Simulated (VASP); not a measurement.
Input of a VASP 6.6.1 run:

INCAR

```
PREC = Accurate
ENCUT = 520
EDIFF = 1E-7
ISMEAR = 0
SIGMA = 0.01
LREAL = F
LASPH = T
NELM = 100
ALGO = Normal
ISIF = 2
LWAVE = F
LCHARG = T
LDIPOL = T
IDIPOL = 3
DIPOL = 0.5 0.5 0.295
GGA = PE
LELF = T
LVHAR = T
LVACPOTAV = T
NBANDS = 15
```

The input KPOINTS:

```
Automatic mesh
0
Gamma
  12 12 1
```

The input POSCAR:

```
SiS2
1.0
    3.5287581344      0.0000000029      0.0000000000
   -1.7643790697      3.0559941867      0.0000000000
    0.0000000000      0.0000000000     29.8661015200
Si S
1 2
Direct
    0.0000000000      0.0000000000      0.2866919255
    0.0000000000      0.0000000000      0.3513790443
    0.6666666667      0.3333333333      0.2474049576
```

Potentials or basis: VASP PAW PBE potentials, release 64 (Si, S).

Run with:

```bash
$ cat potpaw_PBE.64/Si/POTCAR potpaw_PBE.64/S/POTCAR > POTCAR
$ mpirun -np 1 vasp_std > vasp.out
```

(1) Estimate the band gap on the k mesh.

(2) What does it give for the ionisation potential of the upper face?

(3) Predict the largest force.

## Answers

(1) 0.04 eV, direct.

(2) 5.77 eV.

(3) 0.268 eV/Å.

The PBE single point behind this (3 atoms in its input) took 84 s on one MPI rank of Intel Xeon 6975P-C (Granite Rapids). The host was shared, so the time is rough.
